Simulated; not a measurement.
Computed with an electronic-structure code, DFT PBE, scalar-relativistic, plane waves, PAW. Settings: cutoff 420 eV, Γ-centred meshes spaced at most about 0.3 Å⁻¹, and about 0.25 Å⁻¹ or finer for metals (2π included), Gaussian smearing. No spin polarisation in the final relaxations.

These are static total energies at zero pressure. All come from trial cells, and lower structures may exist.

Question: Order these relaxed structures of WSe3 by energy, lowest first, with the energy over the lowest of them.
A.

```xyz
4
Lattice="3.0257 0.0000 0.0000 0.0000 3.0257 0.0000 0.0000 0.0000 10.6243" Properties=species:S:1:pos:R:3 pbc="T T T"
W     1.5128    1.5128    5.3122
Se    0.0000    0.0000    3.7349
Se    0.0000    0.0000    6.8894
Se    0.0000    0.0000    0.0000
```

B.

```xyz
8
Lattice="3.3239 0.0000 0.0000 0.0000 7.8574 0.0000 0.0000 0.0000 7.8748" Properties=species:S:1:pos:R:3 pbc="T T T"
W     1.6619    3.9287    4.1672
W     0.0000    0.0000    3.7077
Se    0.0000    3.9287    6.1088
Se    1.6619    0.0000    1.7661
Se    0.0000    5.3645    2.6918
Se    1.6619    6.4216    5.1830
Se    0.0000    2.4929    2.6918
Se    1.6619    1.4358    5.1830
```

C.

```xyz
4
Lattice="2.6851 0.0000 0.0000 0.0000 2.6851 0.0000 0.0000 0.0000 13.1936" Properties=species:S:1:pos:R:3 pbc="T T T"
W     0.0000    0.0000    0.0000
Se    0.0000    0.0000    2.5981
Se    0.0000    0.0000    6.5968
Se    0.0000    0.0000   10.5955
```

D.

```xyz
8
Lattice="6.7027 0.0000 0.0000 0.0000 6.7027 0.0000 0.0000 0.0000 6.7632" Properties=species:S:1:pos:R:3 pbc="T T T"
W     3.3513    0.0000    6.1306
W     0.0000    3.3513    0.6326
Se    1.6757    5.0270    0.0000
Se    5.0270    5.0270    0.0000
Se    5.0270    1.6757    0.0000
Se    1.6757    1.6757    0.0000
Se    3.3513    0.0000    3.8659
Se    0.0000    3.3513    2.8974
```

Answer: B (0 meV/atom), A (294 meV/atom), D (389 meV/atom), C (635 meV/atom). Forms: B Pmmn; A P4/mmm; D P4/nmm; C P4/mmm. Counting Se atoms around W (those within 1.25 times the shortest such distance or 1.15 times the sum of covalent radii): B has W 8; A has W 8; D has W 5; C has W 2.

No dispersion correction is applied, so the spacing and binding between layers, chains or molecules are poorly described (Pmmn, P4/mmm at 24.3 Å³/atom, P4/nmm, P4/mmm at 23.8 Å³/atom), and this can change margins and order among such cells. These runs have no spin–orbit coupling, which can matter for W. A magnetic state wasn't ruled out in cells without spin, among them P4/mmm at 24.3 Å³/atom. Cells relaxed within their symmetry can be saddle points. Some types were kept out of the candidates beforehand, so the set may lack a known form.

Run times: 4 of the runs behind this (PBE cell relaxation; inputs of 4 to 8 atoms) took 78 s to 7.7 min of wall time each, on one thread of Arm Neoverse V2 or Intel Xeon 6975P-C (Granite Rapids). Launch command of the longest: `dft run input.yaml --threads 1 --pin off --max-ram 2560MiB --backend cpu --events-out ev --progress --plain --runs-dir out`. The hosts were shared, so the times are rough. The program was a development build.
